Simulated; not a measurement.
A set of 12 reactions (ligand exchange), with CCSD(T)/CBS values in kJ/mol:

```csv
reaction,ΔE
`F[SiH](F)S[SiH2]Cl` + `C[SiH2]O` → `C[SiH2]O[SiH2]Cl` + `F[SiH](F)S`,-60.0
`C[Se][SiH2]Cl` + CH₃OH → `CO[SiH2]Cl` + `C[SeH]`,-37.4
`C[SiH2]N[SiH3]` + `OB(O)Cl` → `OB(Cl)O[SiH3]` + `C[SiH2]N`,-31.9
`O[Si](O)(O)F` + `CO[SiH](C)O` → `CO[SiH](C)O[Si](O)(O)O` + H–F,15.8
`F[SiH](F)S[SiH2]Cl` + `C[NH][GeH2][Cl]` → `C[N]([SiH2]Cl)[GeH2][Cl]` + `F[SiH](F)S`,-5.7
`[F][In]([Cl])[SeH]` + CH₃OH → `C[O][In]([F])[Cl]` + H₂Se,97.8
`CC(=N)BO` + `[SiH3]N[SiH3]` → `OBN([SiH3])[SiH3]` + `CC=N`,-106.8
`[F][GaH][O][SiH3]` + H₂Se → `[F][GaH][SeH]` + `O[SiH3]`,-27.9
`[CH3][Al]([Cl])[Cl]` + `CCO` → `CC[O][Al]([Cl])[Cl]` + CH₄,-130.7
`BC([SiH3])B[SiH3]` + `C[SiH2]O` → `C[SiH2]OB[SiH3]` + `BC[SiH3]`,-97.3
`[NH2][Ga]([F])[Cl]` + `CC(C)(C)O` → `CC(C)(C)[O][Ga]([F])[Cl]` + NH₃,-13.7
`CC([SiH3])=C=N` + `N[SiH2][SeH]` → `[SiH3]N[SiH2][SeH]` + `CC=C=N`,-35.8
```

Computed with an electronic-structure code on PBE0-D4/def2-TZVP structures; ΔE is electronic, products minus reactants. CBS: MP2 limit from def2 TZ/QZ plus the TZ coupled-cluster correction, frozen cores. This one scheme is used for every species. Functionals use def2-TZVPP. B3LYP here is the variant with VWN-RPA as its local correlation; programs differ in this. Elements past krypton have def2 core potentials. For Ga, Ge, In, Se outer-core shells are correlated without core-valence functions, which leaves a few kJ/mol of doubt a bond. Scalar relativity is left out up to krypton. Each species was taken in one conformer, which may not be the lowest.

Task: Give the mean, mean absolute and largest difference (level minus CCSD(T)/CBS, kJ/mol) for: PBE-D4, PBE0-D4, B3LYP-D4, ωB97X-V, ωB97M-V, B2PLYP, PBE0, B3LYP, SCS-MP2/def2-TZVPP, CCSD(T)/def2-TZVPP, HF/def2-QZVPP, MP2/def2-QZVPP, HF/CBS(def2), CCSD/CBS(def2). (Estimate.)

Result: The calculation gave: 
```
             level  mean  mean absolute  largest
            PBE-D4   5.8            7.8     15.8
           PBE0-D4   4.7            6.2     10.5
          B3LYP-D4  -2.1            2.9    -12.1
           ωB97X-V   0.0            2.3     -5.9
           ωB97M-V   0.6            1.8      4.8
            B2PLYP  -1.6            4.4    -15.4
              PBE0   5.6            7.3     11.1
             B3LYP  -0.8            6.5    -23.2
SCS-MP2/def2-TZVPP  -2.7            4.6      8.6
CCSD(T)/def2-TZVPP  -1.8            3.0     -6.0
     HF/def2-QZVPP  -7.1           13.7    -41.9
    MP2/def2-QZVPP   0.3            2.1     -4.2
      HF/CBS(def2)  -7.2           13.8    -42.0
    CCSD/CBS(def2)  -0.8            2.2     -5.5
```

The largest T1 diagnostic in the set is 0.016, for `C[O][In]([F])[Cl]` (customary mark 0.02).

CCSD(T)/CBS is a level of theory with its own doubt, and the functionals carry their triple-zeta basis error, so these figures describe this set and don't rank the functionals.

Wall times of runs on species here (2 to 19 atoms): PBE-D4/def2-TZVPP single point (43 runs), 0.2 to 15 s each on 2 to 6 threads, plus one NVIDIA H100 GPU for 4 of the runs; B97M-V/def2-TZVPP single point (37 runs), 0.45 to 29 s each on 2 to 6 threads, plus one NVIDIA H100 GPU for 2 of the runs; MP2/def2-QZVPP single point (35 runs), 4.3 to 50 s each on 2 to 6 threads, plus one NVIDIA H100 GPU for 4 of the runs; PBE0-D4/def2-TZVP vibrational analysis (34 runs), 1.2 s to 5.6 min each on 2 to 4 threads, plus one NVIDIA H100 GPU for one of the runs. They ran on various AMD EPYC, Arm Neoverse and Intel Xeon processors (where recorded). Some hosts and some GPUs were shared, so the times are rough. The program was a development build.
